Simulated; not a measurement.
Theory: DFT PBE, scalar-relativistic, plane waves, PAW. All cells share a 420 eV cutoff and Γ-centred k meshes spaced about 0.3 Å⁻¹ or finer (0.25 for metals, 2π included). No spin polarisation.

Temperature and zero-point effects are left out.

Two relaxed structures of ZnCd3Se2S2:

A.

```xyz
8
Lattice="0.0000 4.2165 5.9300 4.1883 0.0000 5.9300 4.1883 4.2165 0.0000" Properties=species:S:1:pos:R:3 pbc="T T T"
Zn    4.1883    4.2165    0.0939
Cd    6.2824    6.3248    8.8188
Cd    2.0941    2.1083    2.8888
Cd    4.1883    4.2165    5.9739
Se    4.1883    6.4481    4.5236
Se    4.1883    1.9849    4.5236
S     6.3984    4.2165    7.3437
S     1.9781    4.2165    7.3437
```

B.

```xyz
8
Lattice="4.1853 -4.2139 0.0000 4.1853 4.2139 0.0000 0.0000 0.0000 5.9405" Properties=species:S:1:pos:R:3 pbc="T T T"
Zn    0.0000    0.0000    0.0921
Cd    2.0926    2.1069    2.8935
Cd    2.0926   -2.1069    2.8935
Cd    4.1853    0.0000    0.0472
Se    4.1853   -2.2162    4.5331
Se    4.1853    2.2162    4.5331
S     1.9888    0.0000    1.4145
S     6.3818    0.0000    1.4145
```

Question: Which would you expect to be lower, and how large is the difference?

Answer: A is lower, by 4 meV/atom. A has space group Fmm2 (No. 42), 26.2 Å³/atom and a gap of 0.81 eV on its mesh; B has space group Cmm2 (No. 35), 26.2 Å³/atom and a gap of 0.82 eV. In A, around Zn lie 2 S at 2.38 Å and 2 Se at 2.49 Å; Cd on a site of symmetry 2 has 2 S at 2.58 Å and 2 Se at 2.66 Å; Se has 1 Zn at 2.49 Å and 3 Cd at 2.66 Å; S is surrounded by 1 Zn at 2.38 Å and 3 Cd at 2.58–2.60 Å; 1 more site not described. In B, Zn is surrounded by 2 S at 2.39 Å and 2 Se at 2.50 Å; Cd on a site of symmetry 2 has 2 S at 2.58 Å and 2 Se at 2.66 Å; around Se lie 1 Zn at 2.50 Å and 3 Cd at 2.65–2.66 Å; S has 1 Zn at 2.39 Å and 3 Cd at 2.58–2.59 Å; 1 more site not described. Both come from trial cells of a structure search.

Kohn–Sham gaps at this level usually fall short of measured ones. With atoms moved at random, A and B came back.

Cost: of two of the runs behind this (PBE cell relaxation; inputs of 8 atoms), the shorter took 1.8 min of wall time and the longer 2.5 min, on one thread of Intel Xeon 6975P-C (Granite Rapids). Launch command: `dft run input.yaml --threads 1 --pin off --max-ram 2560MiB --backend cpu --events-out ev --progress --plain --runs-dir out`. The hosts were shared with other jobs. The program was a development build.
